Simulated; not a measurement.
# Structure search for ZrTa₂C₂

All numbers below come from DFT PBE, scalar-relativistic, plane waves, PAW. Settings: cutoff 420 eV, Γ-centred meshes spaced at most about 0.3 Å⁻¹, and about 0.25 Å⁻¹ or finer for metals (2π included), Gaussian smearing. No spin polarisation.

Energies over the elements count from the elements' standard structures at the same level, with no fitted energy shifts.

All energies are static (0 K, no zero-point motion). Larger cells and other orderings weren't all tried, so the list isn't exhaustive. Spin–orbit coupling, which can matter for Ta, is left out. The reference form of C is held partly by dispersion forces, which this level lacks.

Invented guesses were relaxed alike, and ends that match in structure were merged. ΔE counts from the first row. Coordination counts C atoms around Ta and Zr (those within 1.25 times the shortest such distance or 1.15 times the sum of covalent radii; the shortest distance is added where it is long for a bond; a slash parts the counts of unlike sites). The ends were matched against large subsets of the Crystallography Open Database and the Materials Project, so a missing match doesn't prove that a structure is unreported.

| # | reached from | type and space group | atoms | Å³/atom | coordination | ΔE (meV/atom) | gap on mesh (eV) | in databases |
| --- | --- | --- | --- | --- | --- | --- | --- | --- |
| 1 | CaIn2N2 type (C2/m), changed on relaxing | R-3m (No. 166) | 5 | 13.6 | Zr 6, Ta 3 | 0 | 0.00 | no match |
| 2 | Tb2SeO2 type (P-3m1) | P-3m1 (No. 164) | 5 | 13.7 | Zr 6, Ta 3 | 98 | 0.00 | no match |
| 3 | LiCu2P2 type (I4/mmm) | I4/mmm (No. 139) | 5 | 13.2 | Zr 8, Ta 4 | 910 | 0.00 | no match |
| 4 | random cell | P4/mmm (No. 123) | 5 | 19.3 | Zr 2, Ta 4 | 1236 | 0.00 | no match |
| 5 | random cell | P-6m2 (No. 187) | 5 | 28.8 | Zr 2, Ta 2/6 from 3.3 Å | 3760 | 0.00 | no match |

The lowest: Space group R-3m (No. 166), trigonal, a = 3.198 Å, c = 23.014 Å. Zr has 6 C at 2.35 Å, 6 Zr at 3.20 Å and 6 Ta at 3.20 Å; Ta is surrounded by 3 C at 2.18 Å, 9 Ta at 3.06–3.20 Å and 3 Zr at 3.20 Å; around C lie 3 Ta at 2.18 Å and 3 Zr at 2.35 Å. Its energy over the elements is −0.73 eV/atom. Whether it is stable depends on the other phases of the system, which aren't compared here. An observed structure of this formula, if there is one, may be missing.

Space group R-3m:H (No. 166). a = 3.198 Å, b = 3.198 Å, c = 23.014 Å, α = 90.00°, β = 90.00°, γ = 120.00°
```
atom  site  symmetry       x       y       z
  Zr    3a       -3m  0.0000  0.0000  0.0000
  Ta    6c        3m  0.3333  0.6667  0.8864
   C    6c        3m  0.6667  0.3333  0.7298
```

The second: Space group P-3m1 (No. 164), trigonal, a = 3.208 Å, c = 7.700 Å. Zr is surrounded by 6 C at 2.35 Å, 6 Ta at 3.17 Å and 6 Zr at 3.21 Å; Ta has 3 C at 2.16 Å, 9 Ta at 3.16–3.21 Å and 3 Zr at 3.17 Å; around C lie 3 Ta at 2.16 Å and 3 Zr at 2.35 Å. Counting C atoms around Ta and Zr, the first and the second both have Zr 6, Ta 3. Cells relaxed within their symmetry can be saddle points.

```cif
data_structure
_symmetry_space_group_name_H-M 'P 1'
_symmetry_Int_Tables_number 1
_cell_length_a 3.2076
_cell_length_b 3.2076
_cell_length_c 7.7005
_cell_angle_alpha 90.000
_cell_angle_beta 90.000
_cell_angle_gamma 120.000
_cell_volume 68.61
loop_
_atom_site_label
_atom_site_type_symbol
_atom_site_fract_x
_atom_site_fract_y
_atom_site_fract_z
_atom_site_occupancy
Zr1 Zr 0.00000 0.00000 0.00000 1
Ta1 Ta 0.33333 0.66667 0.33345 1
Ta2 Ta 0.66667 0.33333 0.66655 1
C1 C 0.33333 0.66667 0.81116 1
C2 C 0.66667 0.33333 0.18884 1
```

Some candidate types were left out of the draw beforehand, so a known form may be missing.
